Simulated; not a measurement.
**HfSnO$_{4}$ (P1) at 3 levels of theory**

One geometry, relaxed with PBE; plane waves with PAW potentials, scalar-relativistic unless the row names spin-orbit coupling. No spin polarisation but for the spin–orbit row. Gaps are the least over mesh and band path; pressure is positive in compression.

```
Hf Sn O
1.0
     3.55631    0.00000    0.00000
     0.02189    3.74599    0.00000
     0.26993    1.00157    5.46904
Hf Sn O
1 1 4
Direct
  0.51065 0.43493 0.48712
  0.97123 0.06618 0.01137
  0.52898 0.98509 0.32742
  0.00753 0.51683 0.17861
  0.99562 0.47300 0.66173
  0.48599 0.02396 0.83374
```

| level | cutoff (eV) | k mesh | gap (eV) | pressure (GPa) |
| --- | --- | --- | --- | --- |
| PBE | 420 | 8×8×6 | 2.02 | 0.0 |

Task: What comes out on the same cell with r2SCAN, PBE with spin-orbit coupling?

Result:
```tsv
level	cutoff (eV)	k mesh	gap (eV)	pressure (GPa)
r2SCAN	500	8×8×6	2.54	-6.7
PBE with spin-orbit coupling	420	8×8×6	2.03	-0.2
```

Spin-orbit coupling matters for the bands of heavy elements and enters only rows that name it.

The cell was found from a structure generator's guess, not taken from experiment.

Wall times with 6 atoms in the input, where recorded: PBE cell relaxation, 14 s; PBE single point, 39 s; r2SCAN single point, 58 s; PBE single point with spin-orbit coupling, 61 s. They ran on 4 threads of AMD EPYC 9R45 (Zen 5). Each time covers all that its run computed. The hosts were shared, so the times are rough. The program was a development build.
